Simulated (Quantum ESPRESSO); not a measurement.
Crystal: NbW.

```
Nb W
1.0
     0.00000    2.67328    2.67328
     2.67328    0.00000    2.67328
     2.67328    2.67328    0.00000
Nb W
1 1
Direct
  0.00000 0.00000 0.00000
  0.50000 0.50000 0.50000
```

The cell was built by a generator and needn't be a form met in nature.

```yaml
Program: Quantum ESPRESSO 7.5
Task: phonons
Functional: PBE
Potentials_or_basis: SG15 PBE 1.2
Cutoff: 1020 eV
Density_cutoff: 4082 eV
k_mesh: 6 × 6 × 6
Occupations: cold, width 0.2 eV
Spin: no spin polarisation
Mixing_beta: 0.5
Most_SCF_iterations: 120
SCF_threshold: 4e-10 Ry
```

Problem. Where do the zone-centre optical modes lie?

Solution. T1u at 266 cm⁻¹ (IR).

Optical modes at Γ, degenerate ones joined:
```
cm⁻¹  components  symmetry  active in
 266           3       T1u         IR
```

Caveat: the k mesh is coarse; the mesh is thin for the phonons of a metal.

The PBE phonon run behind this took 3.6 min on one thread of Intel Xeon 6975P-C (Granite Rapids). The host was shared with other jobs, which can slow a run.
